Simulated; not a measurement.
## Structure search for BaPt₄I

Level of theory: DFT PBE, scalar-relativistic, plane waves, PAW. All cells share a 420 eV cutoff and Γ-centred k meshes spaced at most about 0.3 Å⁻¹ (about 0.25 or finer for metals, 2π included). No spin polarisation.

The zero of energy is the elements' standard structures at the same level; no fitted shifts are applied.

All energies are static (0 K, no zero-point motion). Larger cells and other orderings weren't all tried, so the list isn't exhaustive. These runs have no spin–orbit coupling, which can matter for I and Pt. A magnetic state wasn't ruled out in cells without spin, among them P-6m2, P4mm, F-43m. The reference form of I is held partly by dispersion forces, which this level lacks.

Invented guesses were relaxed alike, and ends that match in structure were merged. ΔE counts from the first row. Coordination counts Ba or Pt atoms around I (for each partner element, those within 1.25 times its shortest distance or 1.15 times the sum of covalent radii, where it is the nearest in units of that sum or under 1.3; a plus sign parts groups by distance over the sum of covalent radii). The ends were matched against large subsets of the Crystallography Open Database and the Materials Project, so a missing match doesn't prove that a structure is unreported.

```tsv
#	reached from	type and space group	atoms	Å³/atom	coordination	ΔE (meV/atom)	gap on mesh (eV)	in databases
1	LaZn4Ni type (P-6m2)	P-6m2 (No. 187)	6	22.1	I 9+3	0	0.00	no match
2	random cell	P4mm (No. 99)	6	26.5	I 5+1	83	0.00	no match
3	PrNdAl4 type (F-43m)	F-43m (No. 216)	6	21.1	I 4+12	130	0.00	no match
```

The lowest: Space group P-6m2 (No. 187), hexagonal, a = 5.974 Å, c = 4.287 Å. Around Ba lie 3 I at 3.45 Å, 3 Pt at 3.45 Å, 12 Pt at 3.68 Å and 2 Ba at 4.29 Å; around Pt on a site of symmetry -6m2 lie 6 Pt at 2.70 Å, 3 I at 3.45 Å and 3 Ba at 3.45 Å; Pt on a site of symmetry mm2 is surrounded by 4 Pt at 2.70–2.84 Å, 2 I at 2.80 Å, 2 Pt at 3.13 Å and 4 Ba at 3.68 Å; I is surrounded by 6 Pt at 2.80 Å, 3 Pt at 3.45 Å and 3 Ba at 3.45 Å. Its energy over the elements is −0.31 eV/atom. Whether it is stable depends on the other phases of the system, which aren't compared here. An observed structure of this formula, if there is one, may be missing.

Space group P-6m2 (No. 187). a = 5.974 Å, b = 5.974 Å, c = 4.287 Å, α = 90.00°, β = 90.00°, γ = 120.00°
| atom | site | symmetry | x | y | z |
| --- | --- | --- | --- | --- | --- |
| Ba | 1a | -6m2 | 0.0000 | 0.0000 | 0.0000 |
| Pt | 1e | -6m2 | 0.6667 | 0.3333 | 0.0000 |
| Pt | 3k | mm2 | 0.9840 | 0.4920 | 0.5000 |
| I | 1c | -6m2 | 0.3333 | 0.6667 | 0.0000 |

The second: Space group P4mm (No. 99), tetragonal, a = 5.027 Å, c = 6.289 Å. Ba has 2 Pt at 3.09–3.20 Å, 4 Pt at 3.61 Å and 4 I at 3.67 Å; Pt on a site of symmetry 4mm has 4 Pt at 2.59 Å and 1 I at 2.87 Å; Pt on a site of symmetry 2mm has 4 Pt at 2.56–2.59 Å, 4 Pt at 3.55 Å and 2 Ba at 3.61 Å; around I lie 1 Pt at 2.87 Å, 1 Pt at 3.42 Å and 4 Ba at 3.67 Å; 1 more site not described. Counting Ba or Pt atoms around I, the first has I 9+3 and the second has I 5+1. Cells relaxed within their symmetry can be saddle points. Some candidate types were left out of the draw beforehand, so a known form may be missing.
